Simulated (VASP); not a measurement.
Runs of VASP 6.6.1 on TaO2. The structure is trigonal, space group R-3m (No. 166). The conventional cell has a = 3.056 Å, b = 3.056 Å, c = 13.860 Å, α = 90.00°, β = 90.00°, γ = 120.00°. Ta (site symmetry -3m) is surrounded by 6 O at 2.09 Å. O (site symmetry 3m) is surrounded by 3 Ta at 2.09 Å. The cell was built by a generator and needn't be a form met in nature.

```csv
spin,U,fixed moment (μB),gap on the mesh (eV),pressure (GPa),moment (μB),largest force (eV/Å)
"collinear, ferromagnetic start",Ta d U = 8 eV,-,none,4.6,1.00,0.66
"collinear, ferromagnetic start",Ta d U = 2 eV,-,none,(c),(a),(b)
off,Ta d U = 8 eV,-,none,1.8,-,0.22
"collinear, ferromagnetic start",Ta d U = 8 eV,2,-,16.3,2.00,0.53
"collinear, zero start",Ta d U = 8 eV,-,none,1.8,0.00,0.22
```

Alike in all rows: task single point; level LDA+U; potentials or basis VASP PAW LDA potentials, release 64 (Ta_pv, O); cell as given; k mesh 7 × 7 × 7; cutoff (eV) 520; smearing gaussian 0.05 eV.

Question: Estimate the missing entries.

Answer: (a) 0.13; (b) 0.87; (c) -9.2.

Caveats: an odd number of electrons without spin polarisation forces a metal (some runs); a magnetic or distorted state may lie lower (some runs); U without spin polarisation on a metal has little footing (some runs); the moment is held away from its start (some runs); the total moment is fixed, so each spin has its own Fermi level (some runs).

A k mesh can miss the band edges, and the runs leave out spin-orbit coupling on Ta.

A gap of «none» marks a metal or a gap under the smearing width.

Time and hardware: 5 timed runs behind this (LDA+U single point; inputs of 3 atoms) took 44 s to 2.1 min of wall time each (median 92 s), on one MPI rank of Intel Xeon Platinum 8488C (Sapphire Rapids). Launch command: `mpirun -np 1 vasp_std > vasp.out`. The hosts were shared, so the times are rough.
